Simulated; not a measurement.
Level of theory: DFT PBE, scalar-relativistic, plane waves, PAW. Cutoff 420 eV, Γ-centred meshes of about 0.25 Å⁻¹ or finer for metals and 0.3 Å⁻¹ for insulators (2π included), Gaussian smearing. No spin polarisation.

Temperature and zero-point effects are left out.

Compare these two cells of Ge₃Bi₂, each relaxed at this level.

A.

```yaml
crystal:
  lattice:
    - [3.47946, -5.99694, 0.00000]
    - [3.47946, 5.99694, 0.00000]
    - [0.00000, 0.00000, 3.20323]
  atoms:
    - { symbol: Ge, position: [0.50000, 0.50000, 0.50000] }
    - { symbol: Ge, position: [0.81333, 0.81333, 0.00000] }
    - { symbol: Ge, position: [0.18667, 0.18667, 0.00000] }
    - { symbol: Bi, position: [0.00000, 0.50000, 0.00000] }
    - { symbol: Bi, position: [0.50000, 0.00000, 0.00000] }
```

B.

```yaml
crystal:
  lattice:
    - [6.44743, 0.00000, 0.00000]
    - [0.00000, 6.44743, 0.00000]
    - [0.00000, 0.00000, 6.44743]
  atoms:
    - { symbol: Ge, position: [0.19436, 0.50000, 0.50000] }
    - { symbol: Ge, position: [0.80564, 0.50000, 0.50000] }
    - { symbol: Ge, position: [0.50000, 0.19436, 0.50000] }
    - { symbol: Ge, position: [0.50000, 0.80564, 0.50000] }
    - { symbol: Ge, position: [0.50000, 0.50000, 0.19436] }
    - { symbol: Ge, position: [0.50000, 0.50000, 0.80564] }
    - { symbol: Bi, position: [0.50000, 0.00000, 0.00000] }
    - { symbol: Bi, position: [0.00000, 0.50000, 0.00000] }
    - { symbol: Bi, position: [0.00000, 0.00000, 0.50000] }
    - { symbol: Bi, position: [0.00000, 0.00000, 0.00000] }
```

**Question.** Which is lower in energy, and by how much?

**Answer.** They are level within the accuracy (3 meV/atom apart, with A the lower in these runs). A has space group Cmmm (No. 65), 26.7 Å³/atom and no gap on its mesh; B has space group Pm-3m (No. 221), 26.8 Å³/atom and no gap. Counting Ge atoms around Bi (those within 1.25 times the shortest such distance or 1.15 times the sum of covalent radii; the shortest distance is added where it is long for a bond; a slash parts the counts of unlike sites), A has Bi 2 and B has Bi 8 from 3.5 Å/24 from 4.7 Å. A holds Ge–Ge nets (shortest 2.60 Å); B holds Ge–Ge pairs (shortest 2.51 Å). Even the lower one lies +0.30 eV/atom against the reference forms of the elements (uncorrected), so neither is stable at this level. In A, around Ge on a site of symmetry mmm lie 4 Ge at 2.71 Å, 2 Ge at 3.20 Å and 8 Bi at 3.82 Å; around Ge on a site of symmetry 2mm lie 3 Ge at 2.60–2.71 Å, 2 Bi at 3.03 Å and 2 Ge at 3.20 Å; Bi is surrounded by 2 Ge at 3.03 Å, 2 Bi at 3.20 Å, 2 Bi at 3.48 Å and 4 Ge at 3.82 Å. In B, Ge is surrounded by 1 Ge at 2.51 Å, 4 Ge at 2.79 Å and 4 Bi at 3.46 Å; Bi on a site of symmetry 4/mmm is surrounded by 2 Bi at 3.22 Å and 8 Ge at 3.46 Å; Bi on a site of symmetry m-3m is surrounded by 6 Bi at 3.22 Å. Both come from trial cells of a structure search, whose lowest cell (anti-tetradymite type, R-3m, 25.6 Å³/atom) lies 95 meV/atom below the lower of the two.

The k mesh leaves some 4 meV/atom of noise in the energy of each metallic cell. These runs have no spin–orbit coupling, which can matter for Bi. Cells relaxed within their symmetry can be saddle points. Some types were kept out of the candidates beforehand, so the set may lack a known form.

Timing: 3 of the runs behind this (PBE cell relaxation; inputs of 5 to 10 atoms) took 3.6 to 13 min of wall time each, on one thread of Arm Neoverse N1. Launch command: `dft run input.yaml --threads 1 --pin off --max-ram 2560MiB --backend cpu --events-out ev --progress --plain --runs-dir out`. The hosts were shared with other jobs. The program was a development build.
